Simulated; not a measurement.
**GaP: reading a single point**

```xyz
12
Lattice="0.0000 3.6419 0.0000 7.7732 -1.8209 0.0000 -2.3296 0.0000 -9.0464" Properties=species:S:1:pos:R:3 pbc="T T T"
P     6.7447    0.0000   -1.5618
P    -1.3011    1.8209   -7.4846
P     1.1502    0.0000   -4.9869
P     4.2934    1.8209   -4.0595
Ga    3.5597    1.8209   -1.8039
Ga    1.8840    0.0000   -7.2426
Ga    5.8179    0.0000   -3.7751
Ga   -0.3743    1.8209   -5.2713
P     2.0466    0.0000   -1.6079
P     3.3970    1.8209   -7.4385
Ga    5.4488    1.8209   -0.7319
Ga   -0.0052    0.0000   -8.3146
```

Level: PBEsol, no spin polarisation; 420 eV; 6×6×3 Γ-centred mesh; fermi-dirac occupations (width 0.1 eV); the program, fixed geometry.

Q: Is the cell too large or too small?

A: The pressure is 1.7 GPa (compression positive), so with the atoms held at these fractions the cell would first expand; the forces are large, so a full relaxation may end otherwise. The principal stresses -1.9, 2.7, 4.4 GPa differ, so its shape would change too.

Q: Is it stable against the elements?

A: 0.31 eV an atom against the elements' usual phases (free molecules for gases, crystals otherwise, with no correction for O₂ or N₂), so at this geometry it isn't bound against them. Relaxing would lower it.

Q: Where is the largest force?

A: The largest is on Ga11 (and as large on other atoms): 3.71 eV/Å, components (3.38, 0.00, 1.52). It makes 175° with the line to a nearest neighbour, Ga5 at 2.17 Å, pointing away from it.

Q: Metal or insulator?

A: It is a metal, with about 7.9 states/eV a cell as the mean within 0.25 eV of the Fermi level, mostly P p (70 %) and Ga p (23 %).

Q: How is the charge shared?

A: Bader charges in e: Ga +0.51, P -0.51. In the mean Ga gives up most and P takes most.

Origin: a known structure type with other elements, at an estimated volume, so it need not be a known compound. Caveats: many states at the Fermi level without spin polarisation, so a magnetic state may lie lower; atoms or cell far from equilibrium.

Run time: the run behind this (12 atoms in its input) took 4.7 min of wall time on one thread (processor not recorded). The program was a development build.
